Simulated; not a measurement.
Theory: DFT PBE, scalar-relativistic, plane waves, PAW. Settings: cutoff 420 eV, Γ-centred meshes spaced at most about 0.3 Å⁻¹ (2π included), Gaussian smearing. No spin polarisation.

Temperature and zero-point effects are left out.

Two forms of BeCd2S3 were relaxed alike.

A. Space group Cc (No. 9), monoclinic, a = 6.762 Å, b = 11.931 Å, c = 6.680 Å, β = 107.9°. Around Be lie 4 S at 2.12–2.20 Å; around Cd on its first site lie 4 S at 2.54–2.57 Å; Cd on its second site is surrounded by 4 S at 2.54–2.56 Å; around S on its first site lie 1 Be at 2.12 Å and 3 Cd at 2.54–2.56 Å; around S on its second site lie 2 Be at 2.16–2.20 Å and 2 Cd at 2.56–2.57 Å; 1 more site not described.

B. Space group P3m1 (No. 156), trigonal, a = 3.924 Å, c = 9.877 Å. Around Be lie 1 S at 2.06 Å and 3 S at 2.34 Å; around Cd on its first site lie 4 S at 2.52–2.53 Å; Cd on its second site is surrounded by 4 S at 2.51 Å; around S on its first site lie 4 Cd at 2.51–2.52 Å; around S on its second site lie 1 Be at 2.06 Å and 3 Cd at 2.51 Å; 1 more site not described.

**Question.** Which form is favoured at zero pressure, and by what margin per atom?

**Answer.** A is lower, by 94 meV/atom. A has Be and Cd ordered on zinc blende sites, space group Cc (No. 9), 21.4 Å³/atom and a gap of 1.82 eV on its mesh; B has Be and Cd ordered on zinc blende sites, space group P3m1 (No. 156), 21.9 Å³/atom and a gap of 1.54 eV. Counting S atoms around Be and Cd (those within 1.25 times the shortest such distance or 1.15 times the sum of covalent radii; a plus sign parts nearer from farther groups), A has Be 4, Cd 4 and B has Be 1+3, Cd 4. Both come from invented guesses. The lowest form computed isn't among them: it has Be and Cd ordered on wurtzite sites, space group Cmc2_1 (No. 36), 21.4 Å³/atom and lies 16 meV/atom below the best shown.

Kohn–Sham gaps at this level usually fall short of measured ones. Cells relaxed within their symmetry can be saddle points. Some types were kept out of the candidates beforehand, so the set may lack a known form.
